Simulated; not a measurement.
Method: DFT PBE, scalar-relativistic, plane waves, PAW. All cells share a 420 eV cutoff and Γ-centred k meshes spaced at most about 0.3 Å⁻¹ (about 0.25 or finer for metals, 2π included). No spin polarisation.

Each guess is relaxed in cell and atoms at zero pressure, on a coarse mesh first where it starts far from rest and then on a converged one. The steps can't lower the symmetry of the start, but it can rise. Energies are static (0 K, no zero-point motion).

Two unrelaxed guesses for HfGe3W2:

A.

```cif
data_structure
_symmetry_space_group_name_H-M 'P6/mmm'
_symmetry_Int_Tables_number 191
_cell_length_a 5.7621
_cell_length_b 5.7621
_cell_length_c 3.6144
_cell_angle_alpha 90.000
_cell_angle_beta 90.000
_cell_angle_gamma 120.000
_cell_volume 103.93
loop_
_atom_site_label
_atom_site_type_symbol
_atom_site_symmetry_multiplicity
_atom_site_Wyckoff_symbol
_atom_site_fract_x
_atom_site_fract_y
_atom_site_fract_z
_atom_site_occupancy
Hf1 Hf 1 a 0.00000 0.00000 0.00000 1
Ge1 Ge 3 g 0.50000 0.00000 0.50000 1
W1 W 2 c 0.33333 0.66667 0.00000 1
```

B.

```cif
data_structure
_symmetry_space_group_name_H-M 'Cmmm'
_symmetry_Int_Tables_number 65
_cell_length_a 5.7539
_cell_length_b 9.3691
_cell_length_c 4.3186
_cell_angle_alpha 90.000
_cell_angle_beta 90.000
_cell_angle_gamma 90.000
_cell_volume 232.81
loop_
_atom_site_label
_atom_site_type_symbol
_atom_site_symmetry_multiplicity
_atom_site_Wyckoff_symbol
_atom_site_fract_x
_atom_site_fract_y
_atom_site_fract_z
_atom_site_occupancy
Hf1 Hf 2 b 0.50000 0.00000 0.00000 1
Ge1 Ge 4 i 0.50000 0.34414 0.00000 1
Ge2 Ge 2 d 0.00000 0.00000 0.50000 1
W1 W 4 f 0.25000 0.25000 0.50000 1
```

Question: Where do they end, and which end is lower?

Answer: B ends lower, by 39 meV/atom. A: P6/mmm at 17.3 Å³/atom → P6/mmm at 17.5 Å³/atom; B: Cmmm at 19.4 Å³/atom → Cmmm at 17.6 Å³/atom. Counting Ge atoms around Hf and W (those within 1.25 times the shortest such distance or 1.15 times the sum of covalent radii, 1.27 where that leaves under three; a plus sign parts nearer from farther groups), the end of A has Hf 12, W 6 and the end of B has Hf 6+4, W 6. End of A. Conventional cell: a = 5.342 Å, c = 4.247 Å. Hf is surrounded by 6 W at 3.08 Å and 12 Ge at 3.41 Å; Ge is surrounded by 4 W at 2.62 Å, 4 Ge at 2.67 Å and 4 Hf at 3.41 Å; W is surrounded by 6 Ge at 2.62 Å, 3 W at 3.08 Å and 3 Hf at 3.08 Å. End of B. Conventional cell: a = 5.253 Å, b = 9.114 Å, c = 4.423 Å. Hf is surrounded by 6 Ge at 2.99–3.06 Å, 4 Ge at 3.43 Å and 8 W at 3.44 Å; Ge on a site of symmetry m2m is surrounded by 4 W at 2.67 Å, 2 Ge at 2.71 Å, 3 Ge at 2.99–3.14 Å and 3 Hf at 2.99–3.06 Å; W is surrounded by 2 W at 2.63 Å, 6 Ge at 2.63–2.67 Å and 4 Hf at 3.44 Å; 1 more site not described.

Ends held by symmetry can be saddle points. Even the lowest of the cells shown lies +0.24 eV/atom against the elements. Spin–orbit coupling, which can matter for Hf and W, is left out. Some types were kept out of the candidates beforehand, so the set may lack a known form.
